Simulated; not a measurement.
## C, fcc: geometry optimisation

Method: DFT, r2SCAN, plane waves (500 eV) with PAW, scalar-relativistic. The PAW files were generated under PBE, with cores re-solved for the functional.

k-point mesh 18×18×18, Fermi-Dirac smearing 0.1 eV, no spin polarisation. Cell and atoms relax.

Starting structure:

```yaml
crystal:
  lattice:
    - [0.00000, 1.49001, 1.49001]
    - [1.49001, 0.00000, 1.49001]
    - [1.49001, 1.49001, 0.00000]
  atoms:
    - { symbol: C, position: [0.00000, 0.00000, 0.00000] }
```

Task: What cell does the relaxation end in?

Result: Fm-3m with a = 3.096 Å; 7.42 Å³ per atom against 6.62 at the start (12.2 %).

Task: How much energy does the relaxation gain?

Result: 50.8 meV per atom.

Path of the relaxation (the plane waves are chosen anew near the end, which can shift the energy a little):

```csv
step,E − E(final) (meV/atom),V (Å³/atom),P (GPa),max force (eV/Å)
0,50.81,6.616,22.06,0.000
1,13.85,6.985,10.56,0.000
2,0.49,7.362,1.21,0.000
3,0.30,7.418,-0.01,0.000
4,0.00,7.418,0.06,0.000
5,0.00,7.421,0.00,0.000
6,0.00,7.421,0.00,0.000
```

Timing: the r2SCAN relaxation behind this took 13 s of wall time on one thread of Intel Xeon Platinum 8259CL (Skylake/Cascade Lake). Launch command: `dft run input.yaml --threads 1 --pin off --max-ram 3584MiB --backend cpu --events-out ev --progress --plain --runs-dir out`. The host was shared, and the program was a development build.
